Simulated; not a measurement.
All numbers below come from DFT PBE, scalar-relativistic, plane waves, PAW. All cells share a 420 eV cutoff and Γ-centred k meshes spaced about 0.3 Å⁻¹ or finer (0.25 for metals, 2π included). No spin polarisation.

These are static total energies at zero pressure.

Compare these two cells of SnBrCl₃, each relaxed at this level.

A.

Space group Imm2 (No. 44). a = 3.849 Å, b = 7.873 Å, c = 12.430 Å, α = 90.00°, β = 90.00°, γ = 90.00°
| atom | site | symmetry | x | y | z |
| --- | --- | --- | --- | --- | --- |
| Sn | 2a | mm2 | 0.5000 | 0.5000 | 0.5008 |
| Br | 2a | mm2 | 0.5000 | 0.5000 | 0.7011 |
| Cl | 2a | mm2 | 0.5000 | 0.5000 | 0.3125 |
| Cl | 4d | m.. | 0.5000 | 0.2250 | 0.9988 |

B.

Space group Amm2 (No. 38). a = 3.871 Å, b = 8.590 Å, c = 10.579 Å, α = 90.00°, β = 90.00°, γ = 90.00°
| atom | site | symmetry | x | y | z |
| --- | --- | --- | --- | --- | --- |
| Sn | 2b | mm2 | 0.5000 | 0.5000 | 0.6951 |
| Br | 2a | mm2 | 0.0000 | 0.5000 | 0.8774 |
| Cl | 4e | m.. | 0.5000 | 0.7257 | 0.1893 |
| Cl | 2a | mm2 | 0.0000 | 0.5000 | 0.5301 |

**Question.** Which would you expect to be lower, and how large is the difference?

**Answer.** B is lower, by 6 meV/atom. A has space group Imm2 (No. 44), 37.7 Å³/atom and a gap of 1.47 eV on its mesh; B has space group Amm2 (No. 38), 35.2 Å³/atom and a gap of 1.86 eV. Counting Br or Cl atoms around Sn (for each partner element, those within 1.25 times its shortest distance or 1.15 times the sum of covalent radii, where it is the nearest in units of that sum or under 1.3), A and B both have Sn 6. Both come from trial cells of a structure search, whose lowest cell (Pmn2_1, 47.4 Å³/atom) lies 77 meV/atom below the lower of the two.

Weakly bound directions are ill-defined at this level, which has no dispersion term (Imm2, Amm2), and this can change margins and order among such cells. Kohn–Sham gaps at this level usually fall short of measured ones. Cells relaxed within their symmetry can be saddle points. Some types were kept out of the candidates beforehand, so the set may lack a known form.

Time and hardware: 3 of the runs behind this (PBE cell relaxation; inputs of 5 to 10 atoms) needed 2.8 to 27 min of wall time each, on one thread of Intel Xeon at 2.5 GHz (Skylake/Cascade Lake). Launch command: `dft run input.yaml --threads 1 --pin off --max-ram 2560MiB --backend cpu --events-out ev --progress --plain --runs-dir out`. The hosts were shared, so the times are rough. The program was a development build.
